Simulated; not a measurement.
**Calculated field gradients at the nuclei for LiBeBO₃**

The cell is a measured structure from the Crystallography Open Database (COD), ions relaxed with PBE at fixed cell.

Space group P-1 (No. 2); a = 4.6260, b = 4.6860, c = 5.8940 Å, α = 68.22°, β = 72.01°, γ = 61.02°.

| site | Wyckoff | site symmetry | x | y | z |
| --- | --- | --- | --- | --- | --- |
| Li | 2i | 1 | 0.7444 | 0.1304 | 0.1629 |
| Be | 2i | 1 | 0.3579 | 0.7272 | 0.3435 |
| B | 2i | 1 | 0.0714 | 0.4027 | 0.2690 |
| O7 | 2i | 1 | 0.1252 | 0.6904 | 0.2070 |
| O9 | 2i | 1 | 0.3323 | 0.0985 | 0.2596 |
| O11 | 2i | 1 | 0.2563 | 0.5778 | 0.6596 |

One atom of each set is listed.

Method: Kohn–Sham DFT, r2SCAN, plane waves and PAW, scalar-relativistic, 500 eV cutoff, Γ-centred 6×6×4 k-points, Fermi–Dirac smearing 0.02 eV.

C_Q = eQV_zz/h, which is 24.18 MHz for Q = 1 b and V_zz = 10²¹ V/m²; η = (V_xx − V_yy)/V_zz.

⁷Li: I = 3/2, Q = -40.10 mb; ⁹Be: I = 3/2, Q = 52.88 mb; ¹⁰B: I = 3, Q = 84.59 mb; ¹⁷O: I = 5/2, Q = -25.58 mb. Quadrupole moments are those of Pyykkö's year-2017 table.

(1) Give the quadrupolar parameters of the distinct sites.

Answers

(1) 

```
site  atoms                                                          first shell  V_xx, V_yy, V_zz (10²¹ V/m²)     η  C_Q (MHz)
  Li      2                          4 O at 1.88–2.04 Å; also 5 O at 2.81–3.22 Å          0.024, 0.064, -0.088  0.45      0.085
  Be      2                                                   4 O at 1.58–1.73 Å           -0.028, -0.31, 0.33  0.83      0.427
   B      2                                                   3 O at 1.36–1.41 Å            -1.05, -1.71, 2.75  0.24       5.63
  O7      2  1 B at 1.38 Å, 1 Be at 1.63 Å, angle 124°; also 3 Li at 1.95–2.81 Å             0.28, 6.43, -6.71  0.92       4.15
  O9      2  1 B at 1.36 Å, 1 Be at 1.58 Å, angle 133°; also 4 Li at 1.88–3.22 Å            -0.63, -5.76, 6.38  0.80      -3.95
 O11      2         1 B at 1.41 Å, 2 Be at 1.66–1.73 Å; also 2 Li at 2.01–3.09 Å            0.043, 6.65, -6.69  0.99       4.14
```

At B V_zz stands upright on the plane through its three neighbours (within 2°).

The largest force is 0.3 eV/Å, so the atoms aren't at the calculated equilibrium and relaxing them would move these values. With these PAW files V_zz is typically within 2 to 3 % of all-electron values, but misses above 10 % occur on Li. Where η is near 1 the sign of V_zz means little.

Hardware: 1 thread of Intel Xeon Platinum 8259CL CPU @ 2.50GHz (Skylake/Cascade Lake) (x86_64; 16 cores open to the job, memory cap 2.5 GiB, no GPU), a shared host with a load of 0.2 a core. Wall time 44 s, CPU time 44 s, peak memory 0.81 GiB.
